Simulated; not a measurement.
# Two states of TiO

```
Ti O
1.0
     2.30503    2.30503    0.00000
    -2.30503    2.30503    0.00000
     0.00000    0.00000    4.61005
Ti O
2 2
Direct
  0.00000 0.00000 0.00000
  0.50000 0.50000 0.50000
  0.00000 0.00000 0.50000
  0.50000 0.50000 0.00000
```

Level: PBE, with U_eff = 5.04 eV on Ti d (all-electron-ortho-atomic projectors); 420 eV; 6×6×4 (shifted by 0.5, 0.5, 0.5 steps) mesh; gaussian occupations (width 0.0291 eV); the program, fixed geometry.

State A: Ti1 down, Ti2 up (collinear spin). State B: no moments (no spin polarisation).

Q: Compare the two self-consistent states.

A: State A is lower by 698.1 meV an atom at zero smearing.

```csv
state,free energy (meV/atom),largest moment in a small sphere (μB),net moment (μB/cell),gap on mesh (eV),pressure (GPa),largest force (eV/Å)
A,0.0,1.44,0.00,2.29,-3.4,0.00
B,698.1,0.00,0.00,1.09,-9.1,0.00
```

Origin: a known structure type with other elements, at an estimated volume, so it need not be a known compound. Caveats: the mesh misses a band edge that the path finds; an odd or shifted mesh can miss the band edges, so this level's true gap may be smaller.

Timing: of two timed runs behind this (inputs of 4 atoms), the shorter took 26 s of wall time and the longer 37 s, on one thread (processor not recorded). The program was a development build.
